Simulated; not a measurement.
**A Zn vacancy next to an O vacancy in wurtzite ZnO, 94 atoms, charge −1**

Method: DFT, PBEsol, PAW, plane waves.

Command:

```sh
dft run in.yaml --threads 8 --pin off --max-ram 118750MiB --runs-dir r --events-out ev --progress --plain --backend cuda --devices 0, --max-vram 170GiB
```

The input less its lattice and atoms (starting moments on atoms near the defect: 1 μB in all):

```yaml
crystal:
  symmetry: { detect: false }
kpoints:
  mp_grid: { grid: [1, 1, 1], shift: [0.25, 0.25, 0.25] }
hamiltonian:
  xc: pbesol
total_charge: -1
magnetization:
  spin_polarized: true
scf:
  occupations: { method: fermi_dirac, width: 0.01 }
relax:
  f_tol: 0.03
  max_steps: 80
  escape_saddle: false
  adjacent_minimum: "off"
output:
  forces: true
  eigenvalues: true
  populations: true
  charged_corrections: { epsilon: 8.3 }
```

Start:

```
Zn O
1.0
     9.68977    0.00000    0.00000
     0.00000   11.18878    0.00000
     0.00000    0.00000   10.42904
Zn O
47 47
Direct
  0.16312 0.08299 0.24980
  0.16977 0.08278 0.75090
  0.99508 0.33092 0.24988
  0.99804 0.33802 0.74980
  0.49936 0.08196 0.25036
  0.49709 0.08267 0.75052
  0.33617 0.33052 0.24659
  0.33235 0.33444 0.75136
  0.16829 0.58194 0.24732
  0.16634 0.58122 0.74995
  0.99926 0.83472 0.24619
  0.00115 0.83234 0.74678
  0.83408 0.08503 0.24972
  0.83364 0.08215 0.74958
  0.66423 0.33536 0.24996
  0.66840 0.33091 0.74827
  0.50055 0.58392 0.24844
  0.50102 0.57956 0.74818
  0.33316 0.83401 0.24753
  0.33192 0.83477 0.74973
  0.83119 0.58085 0.25095
  0.83293 0.58476 0.74852
  0.66426 0.83338 0.24759
  0.66576 0.83272 0.75213
  0.00202 0.16487 0.49947
  0.00098 0.16865 0.00001
  0.33325 0.17057 0.49615
  0.33519 0.16523 0.00200
  0.16995 0.41847 0.49999
  0.16521 0.41651 0.99842
  0.99675 0.66419 0.50269
  0.00017 0.66699 0.99600
  0.66876 0.16664 0.49795
  0.66799 0.16871 0.00058
  0.49990 0.41572 0.00384
  0.33035 0.66795 0.50008
  0.33496 0.66501 0.00185
  0.17198 0.92046 0.50062
  0.16335 0.91924 0.99973
  0.83434 0.41711 0.49986
  0.83436 0.41512 0.00058
  0.66860 0.66854 0.50324
  0.66507 0.66945 0.00023
  0.50105 0.91841 0.49567
  0.50326 0.91736 0.00292
  0.83408 0.92009 0.49742
  0.83358 0.91823 0.00057
  0.99869 0.16772 0.18811
  0.99645 0.16656 0.69101
  0.33167 0.16739 0.18745
  0.33445 0.16558 0.69271
  0.16338 0.41939 0.18656
  0.16403 0.41796 0.68783
  0.00176 0.66819 0.18974
  0.99726 0.66546 0.69015
  0.66370 0.16794 0.18842
  0.66876 0.16750 0.69324
  0.50052 0.41687 0.19127
  0.49792 0.41833 0.68659
  0.33113 0.66626 0.18709
  0.33395 0.66328 0.68792
  0.16721 0.91925 0.19278
  0.16946 0.91864 0.69237
  0.83292 0.41419 0.18964
  0.83072 0.41884 0.68910
  0.66407 0.66784 0.18736
  0.66712 0.66514 0.68809
  0.49687 0.91279 0.18804
  0.49798 0.91401 0.68940
  0.83161 0.91368 0.18798
  0.83336 0.91632 0.68774
  0.16706 0.08447 0.43919
  0.16249 0.08481 0.94237
  0.99762 0.33187 0.43557
  0.00097 0.33206 0.94038
  0.50080 0.08183 0.43959
  0.49961 0.08294 0.93815
  0.33292 0.33318 0.93822
  0.16832 0.58537 0.43826
  0.16603 0.58276 0.93936
  0.99749 0.83426 0.43814
  0.99726 0.83429 0.93792
  0.83572 0.08412 0.44252
  0.83265 0.08370 0.93692
  0.66450 0.33330 0.43646
  0.66719 0.33460 0.93771
  0.49950 0.58333 0.43647
  0.50084 0.57970 0.94093
  0.33166 0.82964 0.43811
  0.33536 0.83233 0.93878
  0.83502 0.58559 0.43991
  0.83085 0.58563 0.94060
  0.66473 0.82886 0.43757
  0.66668 0.83347 0.93946
```

Steps:

| step | energy less the first (eV) | largest force component (eV/Å) |
| --- | --- | --- |
| start | 0.000 | 1.437 |
| 1 | -0.930 | 0.923 |
| 2 | -1.563 | 0.106 |
| 3 | -1.578 | 0.075 |
| 4 | -1.582 | 0.027 |

End:

```
Zn O
1.0
     9.68977    0.00000    0.00000
     0.00000   11.18878    0.00000
     0.00000    0.00000   10.42904
Zn O
47 47
Direct
  0.16400 0.08336 0.25029
  0.16526 0.08415 0.75079
  0.99595 0.33363 0.25074
  0.99951 0.33359 0.74952
  0.50106 0.08290 0.25049
  0.50016 0.08445 0.74909
  0.33361 0.33379 0.23921
  0.33610 0.33461 0.74864
  0.16776 0.58442 0.25026
  0.16862 0.58340 0.74962
  0.99911 0.83329 0.25012
  0.00028 0.83254 0.75081
  0.83031 0.08379 0.25141
  0.83297 0.08281 0.74988
  0.66356 0.33440 0.25201
  0.66504 0.33470 0.74375
  0.49995 0.58108 0.25240
  0.50061 0.58166 0.74372
  0.33327 0.83169 0.25149
  0.33343 0.83434 0.74966
  0.83226 0.58307 0.25028
  0.83281 0.58346 0.74818
  0.66594 0.83108 0.25112
  0.66606 0.83356 0.74904
  0.99590 0.16818 0.50001
  0.99840 0.16711 0.00033
  0.33067 0.16439 0.50057
  0.33274 0.16574 0.99965
  0.16417 0.41732 0.50110
  0.16529 0.41700 0.99980
  0.00141 0.66565 0.50013
  0.99949 0.66608 0.00046
  0.66584 0.16976 0.49972
  0.66624 0.16710 0.99859
  0.50096 0.41748 0.99016
  0.33787 0.66549 0.49984
  0.33400 0.66681 0.99875
  0.16526 0.91741 0.50083
  0.16621 0.91633 0.00094
  0.82638 0.41674 0.49822
  0.83198 0.41714 0.99847
  0.66331 0.66285 0.49803
  0.66620 0.66670 0.99848
  0.50002 0.91588 0.49874
  0.49972 0.91641 0.00061
  0.83372 0.91515 0.50078
  0.83264 0.91640 0.00080
  0.99807 0.16678 0.18959
  0.99941 0.16692 0.68966
  0.33231 0.16592 0.19126
  0.33174 0.16699 0.68747
  0.16524 0.41648 0.19132
  0.16729 0.41613 0.68777
  0.00026 0.66656 0.18983
  0.00145 0.66641 0.68947
  0.66516 0.16560 0.18699
  0.66731 0.16514 0.68963
  0.49798 0.41596 0.18413
  0.49942 0.41651 0.70803
  0.33215 0.66697 0.18713
  0.33252 0.66887 0.68976
  0.16635 0.91685 0.19021
  0.16585 0.91787 0.69022
  0.83275 0.41771 0.18697
  0.83541 0.41721 0.68832
  0.66746 0.66635 0.18696
  0.66801 0.66832 0.68847
  0.49944 0.91623 0.19002
  0.49962 0.91784 0.68865
  0.83256 0.91649 0.18993
  0.83435 0.91605 0.69033
  0.16435 0.08525 0.43965
  0.16536 0.08313 0.94010
  0.00312 0.33404 0.43944
  0.99977 0.33330 0.93887
  0.49671 0.08546 0.44001
  0.49866 0.08293 0.93871
  0.32986 0.33165 0.94170
  0.16901 0.58104 0.43983
  0.16612 0.58311 0.93912
  0.00099 0.83225 0.43959
  0.99974 0.83305 0.94025
  0.83370 0.08049 0.44008
  0.83335 0.08254 0.93924
  0.67959 0.32549 0.43251
  0.66884 0.33193 0.93812
  0.49917 0.59568 0.43301
  0.49980 0.58611 0.93812
  0.33075 0.83617 0.44020
  0.33255 0.83443 0.93915
  0.83551 0.58430 0.43937
  0.83371 0.58397 0.93781
  0.66745 0.83492 0.43985
  0.66623 0.83435 0.93872
```

Self-consistency was reached.

Time: 7.3 s of wall time on one NVIDIA GB200 with 8 processor threads, on a host shared with other runs; peak host memory 2.1 GiB.

(1) How much energy did the relaxation gain, and which atom moved most?

The moment started at 1 μB and ended at 1.0 μB; no other spin state is shown. The one k point has no symmetry partners, which can distort the end along one axis.

Results:

(1) 1.58 eV in 4 steps, from a start with small random displacements; atom 59 (O) moved 0.22 Å, the median atom 0.04 Å (drift of the whole cell removed).
